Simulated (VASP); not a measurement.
# SiO2 in VASP: notebook

The runs below take SiO2 through single point, with PBE.

All numbers are computed with VASP 6.6.1; they aren't measurements. Logs are shortened: lines on timing, memory, paths and dates and some standing lists are left out, and cuts for length are marked.

## Step 1: The cell of the first run

The cell holds a disordered packing, 21 atoms: a = 6.683 Å, b = 6.840 Å, c = 6.891 Å, α = 92.00°, β = 93.29°, γ = 89.80°.

## Step 2: Single point, PBE

The input, INCAR:

```
SYSTEM = SiO2
PREC = Accurate ; ENCUT = 520
EDIFF = 1E-7 ; ISMEAR = -1
SIGMA = 0.3102 ; LREAL = Auto
LASPH = .True. ; NELM = 80
ALGO = Normal ; ISIF = 2
LWAVE = .False. ; LCHARG = .False.
GGA = PE ; NBANDS = 72
ISYM = 0
```

The input, KPOINTS:

```
Automatic mesh
0
Gamma
  1 1 1
  0 0 0
```

The input, POSCAR:

```
SiO2
1.0
    6.6801160000      0.0097880000     -0.1947280000
    0.0097880000      6.8389880000     -0.1197180000
   -0.1947280000     -0.1197180000      6.8867160000
Si O
7 14
Direct
    0.7068007343      0.6340710009      0.9071996878
    0.3589340531      0.7669831717      0.8230421004
    0.7715695639      0.4987161885      0.5147776535
    0.9771744885     -0.0055573769     -0.0029757412
    0.3519384201      0.4073084358      0.5436465532
    0.8353512405      0.9545984822      0.3735610554
    0.3016931606      0.9854911026      0.4127516119
    0.7937251903      0.1121281755     -0.0081505786
    0.2342633855     -0.0419406819      0.9554716045
    0.1217083656      0.9327069934      0.7321306472
    0.5108951807      0.5519910143      0.4136434343
    0.5896246107      0.8000341742     -0.2144091738
    0.9216913098      0.7531333277      0.9579286733
    0.5725657687      0.0072170259      0.3601248541
    0.0849681843      0.9273327598      0.2723340280
    0.3484888783      0.1959694603      0.5502664280
    0.6098183137      0.6055009160      1.1023772520
    0.8864529965     -0.2967497782      0.5150890394
    0.2565717866      0.4997328616      0.7608493990
    0.6539846376      0.4394796341      0.7396310147
    0.8188502380      0.0907962994      0.5598131273
```

Potentials or basis: VASP PAW PBE potentials, release 64 (Si, O).

On the command line:

```console
$ cat potpaw_PBE.64/Si/POTCAR potpaw_PBE.64/O/POTCAR > POTCAR
$ mpirun -np 1 vasp_gam > vasp.out
```

OUTCAR:

```text
SYSTEM = SiO2
   PREC = Accurate
   ENCUT = 520
   EDIFF = 1E-7
   ISMEAR = -1
   LREAL = Auto
   LASPH = .True.
   NELM = 80
   ISIF = 2
   GGA = PE
   ISYM = 0

 ion  position               nearest neighbor table
   1  0.707  0.634  0.907-  17 1.54  12 1.61  13 1.67  20 1.75   2 2.54   3 2.88   4 3.09
   2  0.359  0.767  0.823-  12 1.60   9 1.80  19 1.98  10 2.03   1 2.54   5 3.07
   3  0.772  0.499  0.515-  18 1.60  20 1.84  11 1.88   1 2.88   5 2.89
   4  0.977  0.994  0.997-   8 1.46  13 1.70   9 1.77  15 2.06  10 2.14   6 2.84   1 3.09
   5  0.352  0.407  0.544-  16 1.45  19 1.76  11 1.76  20 2.37   3 2.89   7 3.01   2 3.07
   6  0.835  0.955  0.374-  21 1.57  14 1.79  15 1.85  18 2.02   4 2.84   7 3.12
   7  0.302  0.985  0.413-  16 1.72  15 1.73  14 1.87   5 3.01   6 3.12
   8  0.794  0.112  0.992-   4 1.46
   9  0.234  0.958  0.955-  10 1.68   4 1.77   2 1.80
  10  0.122  0.933  0.732-   9 1.68   2 2.03   4 2.14
  11  0.511  0.552  0.414-   5 1.76   3 1.88
  12  0.590  0.800  0.786-   2 1.60   1 1.61
  13  0.922  0.753  0.958-   1 1.67   4 1.70
  14  0.573  0.007  0.360-   6 1.79   7 1.87
  15  0.085  0.927  0.272-   7 1.73   6 1.85   4 2.06
  16  0.348  0.196  0.550-   5 1.45   7 1.72
  17  0.610  0.606  0.102-   1 1.54
  18  0.886  0.703  0.515-   3 1.60   6 2.02
  19  0.257  0.500  0.761-   5 1.76   2 1.98
  20  0.654  0.439  0.740-   1 1.75   3 1.84   5 2.37
  21  0.819  0.091  0.560-   6 1.57

IMPORTANT INFORMATION: All symmetrisations will be switched off!
NOSYMM: (Re-)initialisation of all symmetry stuff for point group C_1.

----------------------------------------------------------------------------------------

                                     Primitive cell

  volume of cell :     314.2660

  direct lattice vectors                    reciprocal lattice vectors
     6.680116000  0.009788000 -0.194728000     0.149821625 -0.000140310  0.004233900
     0.009788000  6.838988000 -0.119718000    -0.000140310  0.146265105  0.002538691
    -0.194728000 -0.119718000  6.886716000     0.004233900  0.002538691  0.145370941

  length of vectors
     6.682960764  6.840042768  6.890508592     0.149881503  0.146287203  0.145454740

  position of ions in fractional coordinates (direct lattice)
     0.706800734  0.634071001  0.907199688
     0.358934053  0.766983172  0.823042100
     0.771569564  0.498716188  0.514777653
     0.977174488  0.994442623  0.997024259
     0.351938420  0.407308436  0.543646553
     0.835351241  0.954598482  0.373561055
[... 13 lines left out ...]
     0.653984638  0.439479634  0.739631015
     0.818850238  0.090796299  0.559813127

  ion indices of the primitive-cell ions
   primitive index   ion index
                 1           1
                 2           2
                 3           3
                 4           4
                 5           5
                 6           6
[... 73 lines left out ...]
   PSTRESS=    0.0 pullay stress
   NELECT =     112.0000    total number of electrons
   NUPDOWN=      -1.0000    fix difference up-down
   EMIN   =  10.00;   EMAX   =-10.00  energy-range for DOS
   EFERMI =   0.00;   METHOD = LEGACY
   ISMEAR =    -1;   SIGMA  =   0.31  broadening in eV -4-tet -1-fermi 0-gaus
   EFERMI_NEDOS =   21; number of points for ismear=-14 and -15
   IALGO  =     38    algorithm
   IMIX   =      4    mixing-type and parameters
     AMIX     =   0.40;   BMIX     =  1.00
     AMIX_MAG =   1.60;   BMIX_MAG =  1.00
  volume/ion in A,a.u.               =      14.97       100.99
  Fermi-wavevector in a.u.,A,eV,Ry     =   1.160687  2.193380 18.329686  1.347194
  Thomas-Fermi vector in A             =   2.297267
   LORBIT       =      0    0 simple, 1 ext, 2 COOP (PROOUT), +10 PAW based schemes
   GGA     = PE    functional components
   LHFCALC =     F    Hartree Fock is set to
   AEXX    =    0.0000 exact exchange contribution
   IVDW    =     0    specifies the selected vdW correction
   LEPSILON=     F    determine dielectric tensor
   LRPA    =     F    only Hartree local field effects (RPA)
 non-spin polarized calculation
  energy-cutoff  :      520.00
  volume of cell :      314.27
 maximum number of plane-waves:      4230
 NGX is ok and might be reduce to    50
   NGX = 25   NGY = 25   NGZ = 25

 number of electron     111.9999997 magnetization

 Free energy of the ion-electron system (eV)
  ---------------------------------------------------
  ext. energy  EPLUGINS =         0.00000000
  ---------------------------------------------------
  free energy    TOTEN  =      -135.29951777 eV

  energy without entropy =     -133.87224018  energy(sigma->0) =     -134.58587897

 E-fermi :   1.9058     XC(G=0):  -8.5911

 val. band max:        1.4126442823   @ k =   0.0000   0.0000   0.0000
 cond. band min:       2.2291837663   @ k =   0.0000   0.0000   0.0000
 fundamental gap:      0.8165394841
 Fermi energy:         1.9057865325

 k-point     1 :       0.0000    0.0000    0.0000
  band No.  band energies     occupation
      1     -20.5247      2.00000
      2     -19.8457      2.00000
      3     -19.1559      2.00000
      4     -19.1045      2.00000
      5     -17.4751      2.00000
      6     -17.0264      2.00000
[... 60 lines left out ...]
     67       7.3000      0.00000
     68       7.5924      0.00000
 [bands above 68 left out]

------------------------ aborting loop because EDIFF is reached ----------------------------------------

  FORCE on cell =-STRESS in cart. coord.  units (eV):
  Direction    XX          YY          ZZ          XY          YZ          ZX
  --------------------------------------------------------------------------------------
  -------------------------------------------------------------------------------------
  Total      -11.3635957      3.1292653      2.1806807     -3.9381194     -0.0228154      2.2603587
  in kB      -57.9334010     15.9534876     11.1174537    -20.0771530     -0.1163163     11.5236648
  external PRESSURE =     -10.2874866 kB  Pullay stress =       0.0000000 kB

 VOLUME and BASIS-vectors are now :
 -----------------------------------------------------------------------------
  energy-cutoff  :      520.00
  volume of cell :      314.27
      direct lattice vectors                 reciprocal lattice vectors
     6.680116000  0.009788000 -0.194728000     0.149821625 -0.000140310  0.004233900
     0.009788000  6.838988000 -0.119718000    -0.000140310  0.146265105  0.002538691
    -0.194728000 -0.119718000  6.886716000     0.004233900  0.002538691  0.145370941

 POSITION                                       TOTAL-FORCE (eV/Angst)
 -----------------------------------------------------------------------------------
      4.55106      4.23471      6.03408         2.653939     -1.376115      0.166629
      2.24496      5.15037      5.50634        -4.295370     -1.200337     -0.335391
      5.05881      3.35664      3.33518        -3.431858     -0.262234      0.674793
      6.34322      6.69118      6.55689         3.943913     -6.863263     -1.398841
      2.24911      2.72394      3.62665         2.498953     10.936464      2.479166
      5.51684      6.49194      2.29566        -1.913727     -2.502256      1.438384
[... 13 lines left out ...]
      4.22897      2.92345      4.91367         3.216921      1.185205     -0.865758
      5.36189      0.56195      3.68495         2.037307      2.061510      0.626816
 -----------------------------------------------------------------------------------
    total drift:                                0.010548      0.008235      0.009939

  FREE ENERGIE OF THE ION-ELECTRON SYSTEM (eV)
  ---------------------------------------------------
  free  energy   TOTEN  =      -135.2995177660 eV

  energy  without entropy=     -133.8722401802  energy(sigma->0) =     -134.58587897
```

Run time: 59 s. Hardware: 1 thread of Intel Xeon Platinum 8259CL at 2.50GHz (Skylake/Cascade Lake), shared host; peak memory 0.33 GiB.

What came out:

```
Free energy   : -135.2995 eV
Pressure      : -1.0 GPa
Largest force : 11.489 eV/Å
```

Forces in eV/Å, atoms in the order of the input:
```
Si   2.654 -1.376  0.167
Si  -4.295 -1.200 -0.335
Si  -3.432 -0.262  0.675
Si   3.944 -6.863 -1.399
Si   2.499 10.936  2.479
Si  -1.914 -2.502  1.438
Si   3.684 -0.477  0.672
O   -2.968  3.863  1.216
O    2.324  0.254  2.116
O    0.854 -0.799 -2.513
O   -1.583 -2.971  2.394
O   -2.470  2.678 -1.756
O    0.095 -0.739  0.183
O   -1.721 -1.672 -1.412
O   -1.232  1.712  0.499
O   -1.833 -7.834 -1.165
O   -1.318 -0.205  0.475
O   -0.008  1.269 -1.675
O    1.466  2.942 -1.819
O    3.217  1.185 -0.866
O    2.037  2.062  0.627
```

Stress tensor (GPa, compression positive):
```
-5.79 -2.01  1.15
-2.01  1.60 -0.01
 1.15 -0.01  1.11
```

Caveat: the k points lie up to 0.94 Å⁻¹ apart; the atoms stand as in a frame of molecular dynamics.

## Step 3: Single point, PBE

The input, INCAR:

```
SYSTEM = SiO2
PREC = Accurate ; ENCUT = 520
EDIFF = 1E-6 ; ISMEAR = -1
SIGMA = 0.3102 ; LREAL = Auto
LASPH = .TRUE. ; NELM = 80
ALGO = Normal ; ISIF = 2
LWAVE = .FALSE. ; LCHARG = .TRUE.
GGA = PE ; LELF = .TRUE.
LVHAR = .TRUE. ; NBANDS = 72
ISYM = 0
```

The input, KPOINTS:

```
regular mesh
0
G
  1 1 1
  0 0 0
```

The input, POSCAR:

```
SiO2
1.0
    6.6801160000      0.0097880000     -0.1947280000
    0.0097880000      6.8389880000     -0.1197180000
   -0.1947280000     -0.1197180000      6.8867160000
Si O
7 14
Direct
    0.6634682584      0.4638979417      0.9276506801
    0.2586794859      0.6995991274      0.8035549524
    0.5770063204      0.7157761627      0.5692153673
    0.9415030816     -0.1421949626      0.0830183378
    0.2284014546      0.3520200833      0.5079997925
    0.7380561280      1.0516734999      0.3534434180
    0.3433993360      1.0053018197      0.2273699379
    0.8950029375      0.0750049310     -0.0629052262
    0.1740839655      0.0268786373      1.0640389235
    0.1451245429      0.8204085076      0.6470406908
    0.3537341986      0.6803595998      0.4203752912
    0.5517867001      0.7307366935     -0.1790928135
    0.8705161451      0.5762521315      1.0021218561
    0.5576858506     -0.0132720032      0.1878377376
   -0.0845956548      0.8882513843      0.2962255938
    0.3291142678      0.1133803940      0.4417508196
    0.5496049197      0.4412532099      1.1198728710
    0.7043087845     -0.0785006579      0.5334261932
    0.2077758029      0.3861807947      0.7263947808
    0.6504603897      0.4654120919      0.6443259829
    0.7873072507      0.2623060275      0.3969907456
```

Potentials or basis: VASP PAW PBE potentials, release 64 (Si, O).

On the command line:

```console
$ cat potpaw_PBE.64/Si/POTCAR potpaw_PBE.64/O/POTCAR > POTCAR
$ mpirun -np 1 vasp_gam > vasp.out
```

OUTCAR:

```text
SYSTEM = SiO2
   PREC = Accurate
   ENCUT = 520
   EDIFF = 1E-6
   ISMEAR = -1
   LREAL = Auto
   LASPH = .TRUE.
   NELM = 80
   ISIF = 2
   GGA = PE
   ISYM = 0

 ion  position               nearest neighbor table
   1  0.663  0.464  0.928-  17 1.58  13 1.63  20 1.95  12 2.11   3 3.09
   2  0.259  0.700  0.804-  10 1.54  12 1.97  19 2.21   3 2.75   5 3.08   4 3.11
   3  0.577  0.716  0.569-  18 1.68  12 1.75  11 1.77  20 1.86   2 2.75   6 3.01   1 3.09
   4  0.942  0.858  0.083-  15 1.50   8 1.84   9 1.95  13 2.04   6 2.68   7 2.98   2 3.11
   5  0.228  0.352  0.508-  19 1.53  16 1.82  11 2.51   2 3.08   7 3.13
   6  0.738  0.052  0.353-  21 1.50  18 1.58  14 1.66  15 1.68   4 2.68   7 2.74   3 3.01
   7  0.343  0.005  0.227-  14 1.48   9 1.56  16 1.64   6 2.74   4 2.98   5 3.13
   8  0.895  0.075  0.937-   4 1.84
   9  0.174  0.027  0.064-   7 1.56   4 1.95
  10  0.145  0.820  0.647-   2 1.54
  11  0.354  0.680  0.420-   3 1.77   5 2.51
  12  0.552  0.731  0.821-   3 1.75   2 1.97   1 2.11
  13  0.871  0.576  0.002-   1 1.63   4 2.04
  14  0.558  0.987  0.188-   7 1.48   6 1.66
  15  0.915  0.888  0.296-   4 1.50   6 1.68
  16  0.329  0.113  0.442-   7 1.64   5 1.82
  17  0.550  0.441  0.120-   1 1.58
[... 173 lines left out ...]
      1     -20.1832      2.00000
      2     -19.1659      2.00000
      3     -18.5522      2.00000
      4     -18.4159      2.00000
      5     -17.9352      2.00000
      6     -17.7706      2.00000
[... 60 lines left out ...]
     67       7.4329      0.00000
     68       7.7239      0.00000
 [bands above 68 left out]

------------------------ aborting loop because EDIFF is reached ----------------------------------------

  FORCE on cell =-STRESS in cart. coord.  units (eV):
  Direction    XX          YY          ZZ          XY          YZ          ZX
  --------------------------------------------------------------------------------------
  -------------------------------------------------------------------------------------
  Total       13.5240051    -22.6645805     11.0197559     -7.7380751      8.0604409    -10.2618752
  in kB       68.9475084   -115.5476016     56.1804516    -39.4499257     41.0933974    -52.3166564
  external PRESSURE =       3.1934528 kB  Pullay stress =       0.0000000 kB

 VOLUME and BASIS-vectors are now :
 -----------------------------------------------------------------------------
  energy-cutoff  :      520.00
  volume of cell :      314.27
      direct lattice vectors                 reciprocal lattice vectors
     6.680116000  0.009788000 -0.194728000     0.149821625 -0.000140310  0.004233900
     0.009788000  6.838988000 -0.119718000    -0.000140310  0.146265105  0.002538691
    -0.194728000 -0.119718000  6.886716000     0.004233900  0.002538691  0.145370941

 POSITION                                       TOTAL-FORCE (eV/Angst)
 -----------------------------------------------------------------------------------
      4.25595      3.06803      6.20373         0.524706      2.875730     -2.135847
      1.57838      4.69088      5.39973         1.029605     -1.638332      0.720438
      3.75063      4.83269      3.72197        -0.440942     -1.274762      0.444241
      6.28158      5.86579      0.28569         1.014307      0.719701     -8.792240
      1.43027      2.34888      3.41183         1.374021     -1.833096     -3.549997
      4.86198      0.31830      2.28416         0.541064     -2.646814     -0.504093
[... 13 lines left out ...]
      4.22424      3.11218      4.25491        -0.203325      0.564231      1.099471
      5.18457      1.75409      2.54925         1.827781      3.809466      0.115624
 -----------------------------------------------------------------------------------
    total drift:                               -0.003228      0.004641     -0.003324

  FREE ENERGIE OF THE ION-ELECTRON SYSTEM (eV)
  ---------------------------------------------------
  free  energy   TOTEN  =      -135.4803161862 eV

  energy  without entropy=     -133.3443029537  energy(sigma->0) =     -134.41230957
```

Run time: 59 s. Hardware: 1 thread of Intel Xeon Platinum 8259CL at 2.50GHz (Skylake/Cascade Lake), shared host; peak memory 0.33 GiB.

Results:

```
Free energy   : -135.4803 eV
Pressure      : 0.3 GPa
Largest force : 8.880 eV/Å
```

Forces on the atoms (eV/Å):
```
Si   0.525  2.876 -2.136
Si   1.030 -1.638  0.720
Si  -0.441 -1.275  0.444
Si   1.014  0.720 -8.792
Si   1.374 -1.833 -3.550
Si   0.541 -2.647 -0.504
Si  -4.561  0.780  3.504
O   -2.056 -2.790  0.877
O    0.087 -2.289 -0.058
O   -0.653  0.476  0.345
O    2.842 -0.139  0.921
O   -3.793  0.345 -0.020
O    2.258  3.367  0.707
O    5.192 -0.513 -2.109
O    0.339  0.016  2.797
O   -1.508  2.416  0.319
O   -1.084 -1.121 -1.219
O   -2.945 -3.539  3.524
O    0.215  2.415  3.014
O   -0.203  0.564  1.099
O    1.828  3.809  0.116
```

Stress tensor (GPa, compression positive):
```
  6.89  -3.94  -5.23
 -3.94 -11.55   4.11
 -5.23   4.11   5.62
```

Levels at points of the mesh, in eV from the Fermi level:
| k point | band 53 | band 54 | band 55 | band 56 | band 57 | band 58 | band 59 | band 60 | band 61 | band 62 |
| --- | --- | --- | --- | --- | --- | --- | --- | --- | --- | --- |
| (0.00, 0.00, 0.00) | -0.67 | -0.59 | -0.44 | -0.28 | -0.20 | 0.50 | 1.90 | 2.95 | 3.38 | 4.26 |

Caveat: the k points lie up to 0.94 Å⁻¹ apart; the atoms stand as in a frame of molecular dynamics.

(Continued in part 2 of 3.)
